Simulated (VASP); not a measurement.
**CdS in VASP: how settings move the PBE single point**

Aim: see what changed inputs do to the PBE single point of CdS built on the zincblende prototype, under +1.0 % equal strain in all directions.

Code: VASP 6.6.1. PAW datasets, plane waves. Computed at 0 K without zero-point motion; spin polarisation is off.

## 1. The system as given

The cell comes from an earlier relaxation with r2SCAN in another program.

Space group F-43m (No. 216), cubic; conventional cell a = 5.937 Å, 26.16 Å³ an atom. Near Cd stand 4 S at 2.57 Å; near S stand 4 Cd at 2.57 Å.

Coordinates:

```cif
data_structure
_symmetry_space_group_name_H-M 'P 1'
_symmetry_Int_Tables_number 1
_cell_length_a 4.1982
_cell_length_b 4.1982
_cell_length_c 4.1982
_cell_angle_alpha 60.000
_cell_angle_beta 60.000
_cell_angle_gamma 60.000
_cell_volume 52.32
loop_
_atom_site_label
_atom_site_type_symbol
_atom_site_fract_x
_atom_site_fract_y
_atom_site_fract_z
_atom_site_occupancy
Cd1 Cd 0.00000 0.00000 0.00000 1
S1 S 0.25000 0.25000 0.25000 1
```

## 2. Reference

File INCAR:

```
ENCUT = 520.000000
SIGMA = 0.020000
EDIFF = 1.00e-07
GGA = PE
PREC = Accurate
IBRION = -1
ISIF = 2
ISMEAR = -1
NBANDS = 16
NELM = 120
NSW = 0
LASPH = .TRUE.
LCHARG = .TRUE.
LELF = .TRUE.
LWAVE = .FALSE.
LREAL = .FALSE.
```

File KPOINTS:

```
KPOINTS created by Atomic Simulation Environment
0
Gamma
8 8 8
0 0 0
```

File POSCAR:

```
Cd S
 1.0000000000000000
     0.0000000000000000    2.9686069915000002    2.9686069915000002
     2.9686069915000002    0.0000000000000000    2.9686069915000002
     2.9686069915000002    2.9686069915000002    0.0000000000000000
 Cd  S
   1   1
Cartesian
  0.0000000000000000  0.0000000000000000  0.0000000000000000
  1.4843034957500001  1.4843034957500001  1.4843034957500001
```

A file KPOINTS_OPT adds named points for the levels; it doesn't enter the self-consistent loop.

Potentials: the recommended PBE PAW datasets, 18 valence electrons.

On the command line:

```console
mpirun -np 1 vasp_std
```

The closing lines of the self-consistent loop in OSZICAR:

```text
DAV:  12    -0.614747566467E+01    0.77450E-05   -0.21936E-05  1232   0.564E-02    0.914E-03
DAV:  13    -0.614747665456E+01   -0.98989E-06   -0.28133E-06  1152   0.101E-02    0.577E-03
DAV:  14    -0.614747661487E+01    0.39691E-07   -0.25054E-07  1144   0.319E-03
   1 F= -.61474766E+01 E0= -.61474766E+01  d E =-.232797E-11
```

Run time: 15 s. Hardware: 1 MPI rank of Intel Xeon Platinum 8488C, shared host; peak memory 0.18 GiB.

It gives: energy (σ→0) -6.1475 eV, pressure 0.00 GPa, gap on the mesh 1.03 eV.

## 3. Altered input 1

File INCAR:

```
ENCUT = 520.000000
SIGMA = 0.020000
EDIFF = 1.00e-07
PREC = Accurate
IBRION = -1
ISIF = 2
ISMEAR = -1
NBANDS = 16
NSW = 0
LASPH = .TRUE.
LCHARG = .FALSE.
LWAVE = .FALSE.
LREAL = .FALSE.
METAGGA = RSCAN
NELM = 97
```

KPOINTS is that of step 2.

POSCAR is that of step 2.

On the command line:

```console
mpirun -np 1 vasp_std
```

Printed to the terminal (iteration lines stand in OSZICAR):

```text
POSCAR found type information on POSCAR CdS
 POSCAR found :  2 types and       2 ions
 -----------------------------------------------------------------------------
|                                                                             |
|                                                                             |
|     You enforced a specific xc type in the INCAR file but a different       |
|     I HOPE YOU KNOW WHAT YOU ARE DOING!                                     |
|                                                                             |
 -----------------------------------------------------------------------------

 LDA part: xc-table for (None), standard interpolation
 POSCAR, INCAR and KPOINTS ok, starting setup
 FFT: planning ... GRIDC
 FFT: planning ... GRID_SOFT
 FFT: planning ... GRID
 WAVECAR not read
 entering main loop
```

OSZICAR:

```text
N       E                     dE             d eps       ncg     rms          rms(c)
DAV:   1     0.622824548054E+02    0.62282E+02   -0.91869E+03   944   0.104E+03
DAV:   2    -0.501468772172E+02   -0.11243E+03   -0.10610E+03  1088   0.253E+02
DAV:   3    -0.546060115569E+02   -0.44591E+01   -0.44496E+01  1200   0.529E+01
DAV:   4    -0.546321351199E+02   -0.26124E-01   -0.26122E-01  1128   0.395E+00
DAV:   5    -0.546324823720E+02   -0.34725E-03   -0.34725E-03  1200   0.433E-01    0.689E+00
DAV:   6    -0.497442076490E+02    0.48883E+01   -0.29421E+00   992   0.245E+01    0.848E+00
DAV:   7    -0.497109397636E+02    0.33268E-01   -0.27492E-01  1152   0.525E+00    0.521E+00
DAV:   8    -0.497259855252E+02   -0.15046E-01   -0.56879E-02  1152   0.261E+00    0.123E+00
DAV:   9    -0.497301459820E+02   -0.41605E-02   -0.60758E-03  1200   0.663E-01    0.172E-01
DAV:  10    -0.497304458390E+02   -0.29986E-03   -0.24207E-03  1176   0.497E-01    0.187E-01
DAV:  11    -0.497303701247E+02    0.75714E-04   -0.14769E-04  1056   0.172E-01    0.113E-01
DAV:  12    -0.497303379648E+02    0.32160E-04   -0.17960E-04  1184   0.148E-01    0.371E-02
DAV:  13    -0.497303377879E+02    0.17691E-06   -0.30515E-06  1152   0.162E-02    0.856E-03
DAV:  14    -0.497303373478E+02    0.44010E-06   -0.18441E-07   928   0.491E-03    0.186E-03
DAV:  15    -0.497303372755E+02    0.72317E-07   -0.35107E-08   608   0.157E-03
   1 F= -.49730337E+02 E0= -.49730337E+02  d E =-.692201E-11
```

From OUTCAR:

```text
k-points           NKPTS =     29   k-points in BZ     NKDIM =     29   number of bands    NBANDS=     16

   NELECT =      18.0000    total number of electrons

   dimension x,y,z NGX =    32 NGY =   32 NGZ =   32
   dimension x,y,z NGXF=    64 NGYF=   64 NGZF=   64

  energy-cutoff  :      520.00
  volume of cell :       52.32
      direct lattice vectors                 reciprocal lattice vectors
     0.000000000  2.968606992  2.968606992    -0.168429166  0.168429166  0.168429166
     2.968606992  0.000000000  2.968606992     0.168429166 -0.168429166  0.168429166
     2.968606992  2.968606992  0.000000000     0.168429166  0.168429166 -0.168429166

 k-points in reciprocal lattice and weights: KPOINTS created by Atomic Simulation Env
   0.00000000  0.00000000  0.00000000       0.002
   0.12500000  0.00000000  0.00000000       0.016
   0.25000000  0.00000000  0.00000000       0.016
   0.37500000  0.00000000  0.00000000       0.016
   0.50000000  0.00000000  0.00000000       0.008
   0.12500000  0.12500000  0.00000000       0.012
   0.25000000  0.12500000  0.00000000       0.047
   0.37500000  0.12500000  0.00000000       0.047
[... 21 more k-points ...]

 E-fermi :   0.9574

 k-point     1 :       0.0000    0.0000    0.0000
  band No.  band energies     occupation
      1     -11.9869      2.00000
      2      -7.2574      2.00000
      3      -7.2574      2.00000
      4      -7.2574      2.00000
      5      -6.8215      2.00000
      6      -6.8215      2.00000
      7       0.5488      2.00000
      8       0.5488      2.00000
      9       0.5488      2.00000
     10       1.9864      0.00000
     11       7.6244      0.00000
     12       7.6244      0.00000
     13       7.6244      0.00000
     14      12.1710      0.00000
     15      12.4773      0.00000
     16      12.4773      0.00000

 k-point     2 :       0.1250    0.0000    0.0000
  band No.  band energies     occupation
      1     -11.9314      2.00000
      2      -7.2371      2.00000
      3      -7.2371      2.00000
      4      -7.2021      2.00000
      5      -6.8222      2.00000
      6      -6.8222      2.00000
      7      -0.3999      2.00000
      8       0.4377      2.00000
      9       0.4377      2.00000
     10       2.7836      0.00000
     11       7.3087      0.00000
     12       7.8159      0.00000
     13       7.8159      0.00000
     14      11.8522      0.00000
     15      11.8522      0.00000
     16      12.7966      0.00000

 k-point     3 :       0.2500    0.0000    0.0000
  band No.  band energies     occupation
      1     -11.7969      2.00000
      2      -7.1928      2.00000
      3      -7.1928      2.00000
      4      -7.0141      2.00000
      5      -6.8173      2.00000
      6      -6.8173      2.00000
      7      -1.8166      2.00000
      8       0.1861      2.00000
      9       0.1861      2.00000
     10       3.6298      0.00000
     11       7.2114      0.00000
     12       8.0964      0.00000
     13       8.0964      0.00000
     14      11.6195      0.00000
     15      11.6195      0.00000
     16      12.1249      0.00000

[... the tables of k-points 4 to 29 left out ...]

  Total       -0.5345077     -0.5345077     -0.5345077      0.0000000      0.0000000      0.0000000
  in kB      -16.3672772    -16.3672772    -16.3672772      0.0000000      0.0000000      0.0000000
  external PRESSURE =     -16.3672772 kB  Pullay stress =       0.0000000 kB

 POSITION                                       TOTAL-FORCE (eV/Angst)
 -----------------------------------------------------------------------------------
      0.00000      0.00000      0.00000         0.000000      0.000000      0.000000
      1.48430      1.48430      1.48430        -0.000000     -0.000000     -0.000000
 -----------------------------------------------------------------------------------
    total drift:                               -0.000003     -0.000003     -0.000003

  FREE ENERGIE OF THE ION-ELECTRON SYSTEM (eV)
  ---------------------------------------------------
  free  energy   TOTEN  =       -49.7303372755 eV

  energy  without entropy=      -49.7303372755  energy(sigma->0) =      -49.73033728
```

Run time: 54 s. Hardware: 1 MPI rank of Intel Xeon Platinum 8488C, shared host; peak memory 0.19 GiB.

Changed: METAGGA = RSCAN, NELM = 97. VASP runs to the end. Its total energy is on another scale than the reference's; the pressure goes from 0.0 to -1.6 GPa, the gap on the mesh goes from 1.03 to 1.44 eV. The functional is now rSCAN, on datasets made with PBE.

## 4. Altered input 2

File INCAR:

```
ENCUT = 520.000000
SIGMA = 0.020000
GGA = PE
PREC = Accurate
IBRION = -1
ISIF = 2
ISMEAR = -1
NBANDS = 16
NELM = 120
NSW = 0
LASPH = .TRUE.
LCHARG = .FALSE.
LWAVE = .FALSE.
LREAL = .FALSE.
ISYM = 3
EDIFF = 1e-09
```

KPOINTS is that of step 2.

POSCAR is that of step 2.

On the command line:

```console
mpirun -np 1 vasp_std
```

Printed to the terminal (iteration lines stand in OSZICAR):

```text
POSCAR found type information on POSCAR CdS
 POSCAR found :  2 types and       2 ions
 LDA part: xc-table for (Slater+PW92), standard interpolation
 POSCAR, INCAR and KPOINTS ok, starting setup
 FFT: planning ... GRIDC
 FFT: planning ... GRID_SOFT
 FFT: planning ... GRID
 WAVECAR not read
 entering main loop
|                     _     ____    _    _    _____     _                     |
|                    | |   | |_) | | |  | | | |  __    | |                    |
|                    |_|   |  _ <  | |  | | | | |_ |   |_|                    |
|                     _    | |_) | | |__| | | |__| |    _                     |
|                                                                             |
|                                                                             |
|     internal error in CHECK_FULL_KPOINTS: KPOINTS_FULL not properly         |
|     initialised                                                             |
|                                                                             |
|     If you are not a developer, you should not encounter this problem.      |
|     Please submit a bug report.                                             |
|                                                                             |
 -----------------------------------------------------------------------------

1
```

OSZICAR:

```text
N       E                     dE             d eps       ncg     rms          rms(c)
DAV:   1     0.108173770261E+03    0.10817E+03   -0.90838E+03   944   0.102E+03
DAV:   2    -0.228394125747E+01   -0.11046E+03   -0.10438E+03  1104   0.250E+02
DAV:   3    -0.667401435648E+01   -0.43901E+01   -0.43808E+01  1192   0.519E+01
DAV:   4    -0.670142873298E+01   -0.27414E-01   -0.27412E-01  1144   0.398E+00
DAV:   5    -0.670181084315E+01   -0.38211E-03   -0.38211E-03  1184   0.450E-01
```

Run time: 4.8 s. Hardware: 1 MPI rank of Intel Xeon Platinum 8488C, shared host; peak memory 0.15 GiB.

Changed: ISYM = 3, EDIFF = 1e-09. VASP stops with an error.

## 5. Altered input 3

File INCAR:

```
ENCUT = 520.000000
SIGMA = 0.020000
GGA = PE
IBRION = -1
ISIF = 2
ISMEAR = -1
NBANDS = 16
NELM = 120
NSW = 0
LASPH = .TRUE.
LCHARG = .FALSE.
LWAVE = .FALSE.
LREAL = .FALSE.
PREC = Normal
EDIFF = 0.001
```

KPOINTS is that of step 2.

POSCAR is that of step 2.

On the command line:

```console
mpirun -np 1 vasp_std
```

Printed to the terminal (iteration lines stand in OSZICAR):

```text
POSCAR found type information on POSCAR CdS
 POSCAR found :  2 types and       2 ions
 LDA part: xc-table for (Slater+PW92), standard interpolation
 POSCAR, INCAR and KPOINTS ok, starting setup
 FFT: planning ... GRIDC
 FFT: planning ... GRID_SOFT
 FFT: planning ... GRID
 WAVECAR not read
 entering main loop
```

OSZICAR:

```text
N       E                     dE             d eps       ncg     rms          rms(c)
DAV:   1     0.108173818912E+03    0.10817E+03   -0.90838E+03   944   0.102E+03
DAV:   2    -0.228394393142E+01   -0.11046E+03   -0.10438E+03  1104   0.250E+02
DAV:   3    -0.667402328301E+01   -0.43901E+01   -0.43808E+01  1192   0.519E+01
DAV:   4    -0.670143756326E+01   -0.27414E-01   -0.27412E-01  1144   0.398E+00
DAV:   5    -0.670181963981E+01   -0.38208E-03   -0.38207E-03  1184   0.450E-01    0.724E+00
DAV:   6    -0.616465370373E+01    0.53717E+00   -0.87006E-01  1392   0.112E+01    0.595E+00
DAV:   7    -0.614712864258E+01    0.17525E-01   -0.18308E-01  1136   0.292E+00    0.297E+00
DAV:   8    -0.614730756339E+01   -0.17892E-03   -0.16032E-02  1104   0.156E+00    0.268E-01
DAV:   9    -0.614726163185E+01    0.45932E-04   -0.18088E-03   864   0.602E-01
   1 F= -.61472616E+01 E0= -.61472616E+01  d E =-.252337E-11
```

Parts of OUTCAR:

```text
k-points           NKPTS =     29   k-points in BZ     NKDIM =     29   number of bands    NBANDS=     16

   NELECT =      18.0000    total number of electrons

   dimension x,y,z NGX =    24 NGY =   24 NGZ =   24
   dimension x,y,z NGXF=    48 NGYF=   48 NGZF=   48

  energy-cutoff  :      520.00
  volume of cell :       52.32
      direct lattice vectors                 reciprocal lattice vectors
     0.000000000  2.968606992  2.968606992    -0.168429166  0.168429166  0.168429166
     2.968606992  0.000000000  2.968606992     0.168429166 -0.168429166  0.168429166
     2.968606992  2.968606992  0.000000000     0.168429166  0.168429166 -0.168429166

 k-points in reciprocal lattice and weights: KPOINTS created by Atomic Simulation Env
   0.00000000  0.00000000  0.00000000       0.002
   0.12500000  0.00000000  0.00000000       0.016
   0.25000000  0.00000000  0.00000000       0.016
   0.37500000  0.00000000  0.00000000       0.016
   0.50000000  0.00000000  0.00000000       0.008
   0.12500000  0.12500000  0.00000000       0.012
   0.25000000  0.12500000  0.00000000       0.047
   0.37500000  0.12500000  0.00000000       0.047
[... 21 more k-points ...]

 E-fermi :   1.3028

 k-point     1 :       0.0000    0.0000    0.0000
  band No.  band energies     occupation
      1     -11.1849      2.00000
      2      -6.6863      2.00000
      3      -6.6863      2.00000
      4      -6.6863      2.00000
      5      -6.2763      2.00000
      6      -6.2763      2.00000
      7       0.8731      2.00000
      8       0.8731      2.00000
      9       0.8731      2.00000
     10       1.8931      0.00000
     11       7.4198      0.00000
     12       7.4198      0.00000
     13       7.4198      0.00000
     14      12.0011      0.00000
     15      12.2712      0.00000
     16      12.2712      0.00000

 k-point     2 :       0.1250    0.0000    0.0000
  band No.  band energies     occupation
      1     -11.1298      2.00000
      2      -6.6668      2.00000
      3      -6.6668      2.00000
      4      -6.6349      2.00000
      5      -6.2771      2.00000
      6      -6.2771      2.00000
      7      -0.1221      2.00000
      8       0.7633      2.00000
      9       0.7633      2.00000
     10       2.7309      0.00000
     11       7.1449      0.00000
     12       7.6056      0.00000
     13       7.6056      0.00000
     14      11.6912      0.00000
     15      11.6912      0.00000
     16      12.6253      0.00000

 k-point     3 :       0.2500    0.0000    0.0000
  band No.  band energies     occupation
      1     -10.9960      2.00000
      2      -6.6246      2.00000
      3      -6.6246      2.00000
      4      -6.4571      2.00000
      5      -6.2723      2.00000
      6      -6.2723      2.00000
      7      -1.5011      2.00000
      8       0.5153      2.00000
      9       0.5153      2.00000
     10       3.5311      0.00000
     11       7.1001      0.00000
     12       7.8952      0.00000
     13       7.8952      0.00000
     14      11.4578      0.00000
     15      11.4578      0.00000
     16      12.0464      0.00000

[... the tables of k-points 4 to 29 left out ...]

  Total        0.0260057      0.0260057      0.0260057      0.0000000      0.0000000     -0.0000000
  in kB        0.7963267      0.7963267      0.7963267      0.0000000      0.0000000     -0.0000000
  external PRESSURE =       0.7963267 kB  Pullay stress =       0.0000000 kB

 POSITION                                       TOTAL-FORCE (eV/Angst)
 -----------------------------------------------------------------------------------
      0.00000      0.00000      0.00000         0.000000     -0.000000      0.000000
      1.48430      1.48430      1.48430        -0.000000      0.000000      0.000000
 -----------------------------------------------------------------------------------
    total drift:                               -0.000002     -0.000002     -0.000003

  FREE ENERGIE OF THE ION-ELECTRON SYSTEM (eV)
  ---------------------------------------------------
  free  energy   TOTEN  =        -6.1472616319 eV

  energy  without entropy=       -6.1472616319  energy(sigma->0) =       -6.14726163
```

Run time: 5.1 s. Hardware: 1 MPI rank of Intel Xeon Platinum 8488C, shared host; peak memory 0.15 GiB.

Changed: PREC = Normal, EDIFF = 0.001. VASP runs to the end. Against the reference the energy moves by +0.1 meV/atom.

## 6. Comparison

| run | changed | ending | energy change (meV/atom) | pressure (GPa) | gap on the mesh (eV; negative: overlap) | electronic steps | time | usable |
| --- | --- | --- | --- | --- | --- | --- | --- | --- |
| ref. | – | converged | 0 | 0.0 | 1.03 | 14 | 15 s | yes |
| 1 | METAGGA = RSCAN, NELM = 97 | converged | – | -1.6 | 1.44 | 15 | 54 s | yes |
| 2 | ISYM = 3, EDIFF = 1e-09 | crashed | – | – | – | 5 | 4.8 s | no |
| 3 | PREC = Normal, EDIFF = 0.001 | converged | 0.1 | 0.1 | 1.02 | 9 | 5.1 s | yes |

What this shows: Of 3 altered inputs, 1 gave no result, 2 gave usable results. «PREC = Normal, EDIFF = 0.001» moves the energy by 0.1 meV/atom.
